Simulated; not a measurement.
A crystal relaxed with r2SCAN in a PAW code has space group I4_1/amd:1 (No. 141) and a = 4.143 Å, c = 10.368 Å.

| atom | site | x | y | z |
| --- | --- | --- | --- | --- |
| Cu | 4a | 0.0000 | 0.5000 | 0.2500 |
| Xx | 8e | 0.5000 | 0.0000 | 0.4580 |
| Sc | 4b | 0.5000 | 0.0000 | 0.2500 |

With r2SCAN the valence top lies at k = (-0.005, 0, 0.396) and the conduction bottom at Γ, 0.38 eV higher; the smallest vertical gap, at Γ, is 1.57 eV. With HSE06 the valence top lies at k = (-0.005, 0, 0.396) and the conduction bottom at Γ, 1.70 eV higher; the smallest vertical gap, at Γ, is 3.20 eV. With PBE the valence top lies at Γ–X (0.80 of the way from Γ) and the conduction bottom at Γ, 0.07 eV higher; the smallest vertical gap, at Γ, is 1.26 eV. (This is within a few times the smearing of 0.02 eV, so the filling near the edges can be smeared.) Meshes: r2SCAN 8×8×8, HSE06 6×6×6, PBE 8×8×8.

Problem. Which element is Xx?
A. Te
B. O
C. S
D. Se

Solution. B. Xx is O: CuScO2, ordered on the rocksalt lattice (I4_1/amd) with 8 atoms a cell (no longer in that coordination). Cu is surrounded by 4 O at 2.12 Å; O is surrounded by 2 Cu at 2.12 Å and 3 Sc at 2.12–2.16 Å; Sc is surrounded by 6 O at 2.12–2.16 Å.

The cell comes from a prototype generator: it can be a known phase or a hypothetical one. Spin polarisation is off.

Where an edge lies off the special points, it is a point of the mesh or the k point where a search put PBE's edge or least direct gap, reused for the other functionals, whose own edges may lie a little apart; PBE's own value is read along its path and can be a few hundredths of an eV high.

Coordinates of k points refer to the reciprocal vectors of the primitive cell of the runs.

Wall time of the runs with 8 atoms in the input: PBE band structure, 8.8 s on 2 threads; r2SCAN single point, 13 s on 2 threads; r2SCAN relaxation, 46 s on 2 threads; PBE relaxation, 82 s on 2 threads; HSE06 single point, 4.8 min on one NVIDIA H100 GPU, with 2 threads. They ran on 2 threads of AMD EPYC 7R13 (Zen 3), plus one NVIDIA H100 GPU for one of the runs. The times give a sense of scale, and aren't a controlled comparison. The hosts were shared with other jobs. The program was a development build.
